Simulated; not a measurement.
Two states of EuZr$_{15}$Au$_{8}$

```xyz
24
Lattice="-0.0487 6.4524 -0.0762 4.8526 -1.7166 5.6903 8.1147 1.6191 -5.7411" Properties=species:S:1:pos:R:3 pbc="T T T"
Zr    6.3599   -0.0484    3.8440
Zr    8.1447    1.4283   -2.0462
Zr   11.3673    1.5671   -1.8817
Zr    4.9410    1.5674   -1.7905
Zr    6.5469    3.1216    3.7386
Zr    8.1842    4.7297   -1.7546
Zr   11.2656    4.8337   -1.8759
Zr    4.8452    4.7934   -2.0621
Zr    8.0681    1.6147    1.6160
Zr    1.6165    1.5891    1.7480
Eu    4.8843    1.6077    1.8072
Zr    6.3625    3.2099   -3.8028
Zr    8.0093    4.7787    1.7868
Zr    1.5600    4.8049    1.7867
Zr    4.8210    4.8333    1.9466
Zr    6.5539    6.4207   -4.0508
Au    8.0986    1.5952   -5.5590
Au    6.4700   -0.0428   -0.0390
Au    9.7731    6.3633   -0.0743
Au    3.2218    6.3252    0.0389
Au    4.7535    1.4236    5.5230
Au    6.4850    3.1565   -0.1379
Au    9.6149    3.3725    0.0439
Au    3.1877    3.1006   -0.1102
```

Single point with PBE. Cutoff 420 eV, PAW datasets, 3×3×2 (shifted by 0.5, 0.5, 0 steps) k mesh, fermi-dirac filling (width 0.1 eV).

State A: Eu11 up (collinear spin). State B: no moments (no spin polarisation).

Question: Which state is lower, and how do they differ?

Answer: State A is lower by 258.8 meV an atom at zero smearing; in free energy at this smearing B lies +246.4 meV an atom from A.

| state | free energy (meV/atom) | largest moment in a small sphere (μB) | net moment (μB/cell) | gap on mesh (eV) | pressure (GPa) | largest force (eV/Å) |
| --- | --- | --- | --- | --- | --- | --- |
| A | 0.0 | 6.54 | 6.82 | metal | 13.3 | 2.27 |
| B | 246.4 | 0.00 | 0.00 | metal | 12.7 | 2.25 |

Origin: a cell with a point defect, so it need not be a known compound. Caveats: the k mesh is coarse if the cell is a metal; atoms or cell far from equilibrium; f shells without a U or exact exchange are poorly placed; open f shell without moments.

Time and hardware: of two timed runs behind this (inputs of 24 atoms), the shorter took 91 s of wall time and the longer 2.1 min, on 4 threads (processor not recorded). The program was a development build.
